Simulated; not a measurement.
Ta₂O₅ at a changed volume: Coordination and ¹⁸¹Ta quadrupole coupling

Cell: a COD entry, relaxed with PBE at fixed cell and then changed (volume scaled by 0.94, ions relaxed).

Space group Pmmm (No. 47); a = 3.6019, b = 3.8174, c = 6.0901 Å.

| site | Wyckoff | site symmetry | x | y | z |
| --- | --- | --- | --- | --- | --- |
| Ta1 | 1d | mmm | 0.5000 | 0.0000 | 0.5000 |
| Ta3 | 1a | mmm | 0.0000 | 0.0000 | 0.0000 |
| O5 | 2q | mm2 | 0.0000 | 0.0000 | 0.3226 |
| O9 | 1h | mmm | 0.5000 | 0.5000 | 0.5000 |
| O11 | 1b | mmm | 0.5000 | 0.0000 | 0.0000 |
| O13 | 1e | mmm | 0.0000 | 0.5000 | 0.0000 |

One atom of each set is listed; the run and its k-mesh use a cell of 14 atoms with edges of 3.60, 6.09, 7.63 Å.

Method: Kohn–Sham DFT, PBE, plane waves and PAW, scalar-relativistic, 420 eV cutoff, Γ-centred 7×4×3 k-points, Fermi–Dirac smearing 0.02 eV.

Q(¹⁸¹Ta) = 3170 mb.

**Question.** Order the Ta environments from the weakest to the strongest quadrupole coupling.
A. Ta1: 6 O at 1.91–2.10 Å
B. Ta3: 6 O at 1.80–1.96 Å

**Answer.** B (4099 MHz, η = 0.95), A (6023 MHz, η = 0.75).

Like point charges on the first shell alone (each adding as 1/d³) would give the same order.

This high-symmetry form of Ta2O5 is unstable when cold, to bending of the straight metal–oxygen–metal chains of this idealised model. The symmetry of the cell holds that distortion back, wholly or in part, and it would change the field gradients, the more the larger the distortion. Without spin–orbit coupling the gradients at and beside Ta can be off by some per cent, at some sites by more. With these PAW files V_zz is typically within 2 to 3 % of all-electron values, but misses above 10 % occur on Ta. At this changed cell the PBE pressure is 27 GPa.

Cost: the run behind this (14 atoms in its input) took 17 s of wall time on 4 threads of Arm Neoverse V1, with a peak memory of 0.71 GiB. Command: `dft run input.yaml --threads 4 --pin off --max-ram 8192MiB --backend cpu --events-out ev --progress --plain --runs-dir out`. The host was shared with other jobs. The program was a development build.
